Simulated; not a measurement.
# Orderings of Al3Cu2 on the hcp lattice

Method: DFT PBE, scalar-relativistic, plane waves, PAW. Settings: cutoff 420 eV, Γ-centred meshes spaced at most about 0.3 Å⁻¹, and about 0.25 Å⁻¹ or finer for metals (2π included), Gaussian smearing. No spin polarisation.

Temperature and zero-point effects are left out. Each row is a relaxed arrangement of Al and Cu on shared sites of the hcp type. The column n gives the unlike atoms among the 12 nearest shared sites, averaged over those sites; energies count from the lowest row.

```csv
row,space group,source,atoms,n (of 12),V (Å³/atom),gap on mesh (eV),ΔE (meV/atom)
1,P6_3/mmc (No. 194),invented,10,2.40,14.55,0,?
2,P-6m2 (No. 187),invented,10,4.80,14.38,0,23
3,P-6m2 (No. 187),invented,10,4.80,14.32,0,0
```

The cell of row 1:

```yaml
crystal:
  lattice:
    - [2.77759, 0.00000, 0.00000]
    - [-1.38879, 2.40546, 0.00000]
    - [0.00000, 0.00000, 21.77485]
  atoms:
    - { symbol: Al, position: [0.33333, 0.66667, 0.75000] }
    - { symbol: Al, position: [0.33333, 0.66667, 0.13921] }
    - { symbol: Al, position: [0.33333, 0.66667, 0.36079] }
    - { symbol: Al, position: [0.66667, 0.33333, 0.86079] }
    - { symbol: Al, position: [0.66667, 0.33333, 0.25000] }
    - { symbol: Al, position: [0.66667, 0.33333, 0.63921] }
    - { symbol: Cu, position: [0.33333, 0.66667, 0.95385] }
    - { symbol: Cu, position: [0.33333, 0.66667, 0.54615] }
    - { symbol: Cu, position: [0.66667, 0.33333, 0.04615] }
    - { symbol: Cu, position: [0.66667, 0.33333, 0.45385] }
```

Problem. Estimate the missing energy, and say where the row ranks.

Solution. 79 meV/atom, above row 2, the highest. It has the fewest unlike neighbours and lies highest, so they lower the energy here. Rows 2 and 3 share n and still differ by 23 meV/atom, so farther pairs, strain or a change of electronic state count too. Row 1: Al on a site of symmetry -6m2 is surrounded by 12 Al at 2.78–2.90 Å; around Al on a site of symmetry 3m lie 3 Cu at 2.58 Å and 9 Al at 2.78–2.90 Å; Cu is surrounded by 3 Cu at 2.57 Å, 3 Al at 2.58 Å and 6 Cu at 2.78 Å.

Only small cells were tried. Some structure types and database cells were kept out of the candidates from the start, so a known form may be missing.

Row 1 is a stack of triple Al and double Cu layers, so Al and Cu meet only at the interfaces. Its cost of 79 meV/atom fits the known preference of Al and Cu for each other, which comes from charge transfer and from mixing of Al sp states with Cu states. Strain probably adds to it: the layers share one in-plane spacing of 2.78 Å, which stretches the Cu sheets and compresses the Al sheets relative to the elemental metals. The energy therefore can't be read as a count of lost Al–Cu contacts alone. Volume falls with energy through all three rows, including the two with equal n, which suggests that the better arrangements also pack the two atom sizes more efficiently. The ranking holds among these hcp orderings only and doesn't make row 3 a ground state, since Al–Cu compounds near this composition are known to favour vacancy-ordered structures derived from bcc.

Run times: 3 of the runs behind this (PBE cell relaxation; inputs of 10 atoms) took 4.8 to 6.6 min of wall time each, on one thread of Arm Neoverse V2. Launch command: `dft run input.yaml --threads 1 --pin off --max-ram 2560MiB --backend cpu --events-out ev --progress --plain --runs-dir out`. The hosts were shared, and the program was a development build.
